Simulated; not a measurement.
All numbers below come from DFT PBE, scalar-relativistic, plane waves, PAW, and for the lanthanide a 4f-in-core norm-conserving potential. All cells share a 690 eV cutoff and Γ-centred k meshes spaced at most about 0.3 Å⁻¹ (about 0.25 or finer for metals, 2π included). No spin polarisation.

All energies are static (0 K, no zero-point motion).

Task: Order these relaxed structures of Li4TmGe by energy, lowest first, with the energy over the lowest of them.
A.

```
Li Tm Ge
1.0
     3.41234    0.00000    0.00000
     0.00000    4.73340    0.00000
     0.00000    0.00000    7.98991
Li Tm Ge
4 1 1
Direct
  0.50000 0.50000 0.71130
  0.50000 0.50000 0.28870
  0.00000 0.00000 0.66140
  0.00000 0.00000 0.33860
  0.50000 0.00000 0.00000
  0.00000 0.50000 0.00000
```

B.

```
Li Tm Ge
1.0
     2.91918   -2.88197    0.00000
     2.91918    2.88197    0.00000
    -1.95071    0.00000    7.24058
Li Tm Ge
4 1 1
Direct
  0.40746 0.93387 0.17327
  0.06613 0.59254 0.82673
  0.59254 0.06613 0.82673
  0.93387 0.40746 0.17327
  0.00000 0.00000 0.50000
  0.50000 0.50000 0.50000
```

C.

```
Li Tm Ge
1.0
     2.07341   -6.89391    0.00000
     2.07341    6.89391    0.00000
     0.00000    0.00000    4.13207
Li Tm Ge
4 1 1
Direct
  0.33478 0.66522 0.00000
  0.82859 0.17141 0.50000
  0.17141 0.82859 0.50000
  0.66522 0.33478 0.00000
  0.50000 0.50000 0.50000
  0.00000 0.00000 0.00000
```

Result: C (0 meV/atom), B (23 meV/atom), A (75 meV/atom). Forms: C Cmmm; B C2/m; A Pmmm. Counting Li or Tm atoms around Ge (for each partner element, those within 1.25 times its shortest distance or 1.15 times the sum of covalent radii, where it is the nearest in units of that sum or under 1.3; a plus sign parts groups by distance over the sum of covalent radii): C has Ge 4+8; B has Ge 4+8; A has Ge 4+4. All come from invented guesses.

For metals, differences of a few meV/atom aren't resolved. Cells relaxed within their symmetry can be saddle points. Some candidate types were left out of the draw beforehand, so a known form may be missing.

The lanthanide is trivalent by construction, without f bands, f moments or other valences.
